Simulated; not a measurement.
**LuAu: reading a single point**

```xyz
2
Lattice="3.8525 0.0000 0.0000 0.0000 3.8525 0.0000 0.0000 0.0000 3.8525" Properties=species:S:1:pos:R:3 pbc="T T T"
Lu    0.0000    0.0000    0.0000
Au    1.9263    1.9263    1.9263
```

Single point with PBE, no spin polarisation. Cutoff 420 eV, PAW datasets, 9×9×9 Γ-centred k mesh, cold filling (width 0.2308 eV).

- Stress: The pressure is -13.3 GPa (compression positive), so with the atoms held at these fractions the cell would first shrink.
- Electronic structure: It is a metal, with about 1.1 states/eV a cell as the mean within 0.25 eV of the Fermi level.
- Charges: Bader charges in e: Lu +1.57, Au -1.57. In the mean Lu gives up most and Au takes most.
- Contacts: Lu–Au at 3.34 Å: least valence density 0.13 e/Å³ and ELF 0.16 there. Lu–Lu at 3.85 Å: least valence density 0.06 e/Å³ and ELF 0.15 there. Au–Au at 3.85 Å: least valence density 0.09 e/Å³ and ELF 0.20 there. These are pseudo-fields; inside the PAW spheres they differ from the all-electron ones.
- Formation energy: -0.52 eV an atom against the elements' usual phases (free molecules for gases, crystals otherwise, with no correction for O₂ or N₂), so it is bound against them; other compounds may still compete. Relaxing would lower it.

Origin: a known structure type with other elements, at an estimated volume, so it need not be a known compound. Caveats: wide smearing.

Run time: the run behind this (2 atoms in its input) took 18 s (wall time) on one thread (processor not recorded). The program was a development build.
